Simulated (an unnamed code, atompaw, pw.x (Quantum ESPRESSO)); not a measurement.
**Equation-of-state test of one PAW (atompaw) potential (lithium (Li))**

| Item | Value |
| --- | --- |
| Element | Li (Z = 3) |
| Generator | atompaw 4.2.0.5 |
| Type | PAW |
| Functional | LDA (PW92) |
| Relativity | scalar-relativistic |
| Frozen core | [He] |
| Valence charge | 1 |
| Reference configuration | 2s1 2p0 |
| Partial waves | 2s (bound): rc 2.65 bohr; 2s channel at 2.75 Ry: rc 3.00 bohr; 2p (bound, empty): rc 3.00 bohr; 2p channel at 1.25 Ry: rc 3.00 bohr; 3d channel at 0.35 Ry: rc 3.00 bohr |
| Local potential | vpsmatchnc scheme with l = 3 at 0 Ry, radius 2.50 bohr |
| Core correction | smooth core density matched at 1.70 bohr |
| Augmentation charge | sinc compensation charge, radius 2.45 bohr; PAW radius 3.00 bohr; waves and projectors: custom polynom vanderbiltortho |

Crystal test: bcc Li in pw.x 7.5, no spin, 14³ k-points, Fermi–Dirac smearing 0.01 Ry, cutoffs 40/400 Ry. The reference is all-electron LAPW (unnamed code) with the same functional, mesh and smearing; V0 and B0 come from Birch–Murnaghan fits to the pressures at five volumes. Errors are pseudo minus all-electron; Δ is the rms difference of the E(V) curves that follow from these fits, minima aligned, over ±6 % about the mean V0. Mesh and smearing are coarse, so the numbers serve the comparison and aren't converged zero-temperature values; the lattice is a test structure that the element need not adopt.

```json
{"V (Å³/atom)": "18.133", "P all-electron (GPa)": "0.82", "P pseudo (GPa)": "0.91"}
{"V (Å³/atom)": "18.610", "P all-electron (GPa)": "0.38", "P pseudo (GPa)": "0.46"}
{"V (Å³/atom)": "19.087", "P all-electron (GPa)": "-0.02", "P pseudo (GPa)": "0.05"}
{"V (Å³/atom)": "19.564", "P all-electron (GPa)": "-0.37", "P pseudo (GPa)": "-0.31"}
{"V (Å³/atom)": "20.041", "P all-electron (GPa)": "-0.69", "P pseudo (GPa)": "-0.63"}
```

All-electron: a0 = 3.366 Å (V0 = 19.06 Å³/atom), B0 = 15.0 GPa.

Pseudopotential: mean pressure error (GPa): +0.07; a0 (Å): 3.371; a0 error (%): +0.16; B0 error (%): +0.9; Δ (meV/atom): 0.3. The largest radius (3.00 bohr) exceeds half the bond length (2.76 bohr), so the spheres overlap, which is one possible source of error among others.

**Question.** At the middle volume, how do free energy and pressure move when the wave cutoff is lowered (ecutrho held at 400 Ry)?

**Answer.**

| cutoff (Ry) | shift of F (meV/atom) | shift of P (GPa) |
| --- | --- | --- |
| 18 | +0.1 | -0.01 |
| 24 | +0.0 | +0.00 |
| 32 | +0.0 | +0.00 |

The run at the middle volume (104 k-points, 5 iterations) took about 4 s on one core of a shared host (Intel(R) Xeon(R) 6975P-C, 192 threads, 378 GiB, load 73).
